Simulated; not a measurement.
Theory: DFT PBE, scalar-relativistic, plane waves, PAW. Settings: cutoff 420 eV, Γ-centred meshes spaced at most about 0.3 Å⁻¹, and about 0.25 Å⁻¹ or finer for metals (2π included), Gaussian smearing. No spin polarisation.

These are static total energies at zero pressure.

Question: Order these relaxed structures of Mo3As by energy, lowest first, with the energy over the lowest of them.
A.

```
Mo As
1.0
     3.95707    0.00000    0.00000
     0.00000    3.95707    0.00000
     0.00000    0.00000    3.95707
Mo As
3 1
Direct
  0.00000 0.50000 0.50000
  0.50000 0.00000 0.50000
  0.50000 0.50000 0.00000
  0.00000 0.00000 0.00000
```

B.

```
Mo As
1.0
    -2.60093    2.60093    2.60093
     2.60093   -2.60093    2.60093
     2.60093    2.60093   -2.60093
Mo As
3 1
Cartesian
  2.6009 0.0000 0.0000
  0.0000 2.6009 0.0000
  0.0000 0.0000 2.6009
  0.0000 0.0000 0.0000
```

C.

```
Mo As
1.0
     4.40279    0.00000    0.00000
     0.00000    4.40279    0.00000
     0.00000    0.00000    3.19757
Mo As
3 1
Direct
  0.00000 0.50000 0.50000
  0.50000 0.00000 0.50000
  0.50000 0.50000 0.00000
  0.00000 0.00000 0.00000
```

D.

```
Mo As
1.0
     5.45456    0.00000    0.00000
    -2.72728    4.72379    0.00000
     0.00000    0.00000    4.77632
Mo As
6 2
Direct
  0.83313 0.66626 0.25000
  0.16687 0.83313 0.75000
  0.66626 0.83313 0.75000
  0.33374 0.16687 0.25000
  0.83313 0.16687 0.25000
  0.16687 0.33374 0.75000
  0.33333 0.66667 0.25000
  0.66667 0.33333 0.75000
```

Answer: D (0 meV/atom), C (52 meV/atom), A (181 meV/atom), B (816 meV/atom). Forms: D Ni3Sn (D0_19) type, P6_3/mmc; C P4/mmm; A Cu3Au (L1_2) type, Pm-3m; B Im-3m. Counting Mo atoms around As (those within 1.25 times the shortest such distance or 1.15 times the sum of covalent radii; a plus sign parts nearer from farther groups): D has As 12; C has As 8+4; A has As 12; B has As 6. All come from invented guesses. The lowest form computed isn't among them: it has the A15 type, space group Pm-3n (No. 223), 15.3 Å³/atom and lies 136 meV/atom below the best shown. Even the lowest of the cells shown lies +0.13 eV/atom against the elements.

Cells relaxed within their symmetry can be saddle points. Some structure types and database cells were kept out of the candidates from the start, so a known form may be missing.
